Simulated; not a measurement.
Theory: DFT PBE, scalar-relativistic, plane waves, PAW. All cells share a 420 eV cutoff and Γ-centred k meshes spaced at most about 0.3 Å⁻¹ (about 0.25 or finer for metals, 2π included). No spin polarisation.

These are static total energies at zero pressure.

Compare these two cells of Li2B, each relaxed at this level.

1.

```yaml
crystal:
  lattice:
    - [-1.15773, 1.15773, 5.88071]
    - [1.15773, -1.15773, 5.88071]
    - [1.15773, 1.15773, -5.88071]
  atoms:
    - { symbol: Li, position: [0.13459, 0.13459, 0.00000] }
    - { symbol: Li, position: [0.86542, 0.86542, 0.00000] }
    - { symbol: B, position: [0.50000, 0.50000, 0.00000] }
```

2.

```yaml
crystal:
  lattice:
    - [4.09339, 0.00000, 0.00000]
    - [0.00000, 4.09339, 0.00000]
    - [0.00000, 0.00000, 2.12760]
  atoms:
    - { symbol: Li, position: [0.50000, 0.00000, 0.00000] }
    - { symbol: Li, position: [0.00000, 0.50000, 0.00000] }
    - { symbol: B, position: [0.00000, 0.00000, 0.50000] }
```

Problem. Which form is favoured at zero pressure, and by what margin per atom?

Solution. Cell 1 is lower, by 25 meV/atom. Cell 1 has space group I4/mmm (No. 139), 10.5 Å³/atom and no gap on its mesh; cell 2 has space group P4/mmm (No. 123), 11.9 Å³/atom and no gap. The denser one is the lower, and pressure would at first widen the difference. Even the lower one lies +0.42 eV/atom against the reference forms of the elements (uncorrected), so neither is stable at this level. In cell 1, Li is surrounded by 4 B at 2.28 Å and 4 Li at 2.32 Å; B has 8 Li at 2.28 Å and 4 B at 2.32 Å. In cell 2, Li has 2 Li at 2.13 Å and 4 B at 2.31 Å; B has 2 B at 2.13 Å and 8 Li at 2.31 Å. Both come from invented guesses. The lowest form computed isn't among them: it has space group I4/mcm (No. 140), 11.1 Å³/atom and lies 0.38 eV/atom below the best shown.

The k mesh leaves some 4 meV/atom of noise in the energy of each metallic cell. Cells relaxed within their symmetry can be saddle points. Some candidate types were left out of the draw beforehand, so a known form may be missing.
